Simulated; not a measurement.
## ZnO (wurtzite): gap against strain (uniaxial along x, other directions held)

ZnO built on the wurtzite prototype, relaxed with r2SCAN in a PAW code, then strained (uniaxial along x, other directions held; changes of length per length, axes as in the cell below) with the atoms relaxed again within the symmetry that is left. It is hexagonal, P6_3mc (No. 186); a = 3.235 Å, c = 5.211 Å in the conventional setting, 11.81 Å³ an atom. Around Zn lie 4 O at 1.97–1.98 Å; around O lie 4 Zn at 1.97–1.98 Å. The values are computed, spin-unpolarised, and not measurements.

```xyz
4
Lattice="3.2353 0.0000 0.0000 -1.6177 2.8019 0.0000 0.0000 0.0000 5.2110" Properties=species:S:1:pos:R:3 pbc="T T T"
Zn    0.0000    1.8679   -0.0122
Zn    1.6177    0.9340    2.5932
O     0.0000    1.8679    1.9663
O     1.6177    0.9340    4.5718
```

Gaps are the least over each mesh (PBE 12×12×6, r2SCAN 12×12×6, HSE06 6×6×4 when unstrained) and the special points, which keep their unstrained names; stress is the change from the unstrained cell, compression positive.

```
strain (%)  gap, PBE (eV)  gap, r2SCAN (eV)  gap, HSE06 (eV)  edges, HSE06  stress along the strain, r2SCAN (GPa)  energy rise, r2SCAN (meV/atom)
     -3.51          0.794             1.230            2.542             Γ                                  +7.64                             9.7
       0.0          0.808             1.238            2.532             Γ                                   0.00                             0.0
      +2.5          0.758             1.187            2.462             Γ                                  -5.13                             4.8
     +5.29          0.700             1.129            2.380             Γ                                 -10.43                            20.8
```

Between zero and the nearest strains the slope of the HSE06 gap against strain is -0.003 eV per percent for negative and -0.028 for positive strain.

The meshes of the hybrids are coarse, so their gaps aren't converged to the digits shown.

Wall times with 4 atoms in the input: PBE single point (4 runs), 3.2 to 12 s each on 2 to 4 threads; r2SCAN single point (4 runs), 7 to 23 s each on 2 to 4 threads; HSE06 single point (4 runs), 38 s to 2.1 min each on 2 to 4 threads, plus one NVIDIA H100 GPU for one of the runs. They ran on 2 to 4 threads of AMD EPYC 7R13 (Zen 3) or Arm Neoverse V2 (where recorded), plus one NVIDIA H100 GPU for one of the runs. This isn't a like-for-like benchmark. Some hosts were shared, so the times are rough. The program was a development build.
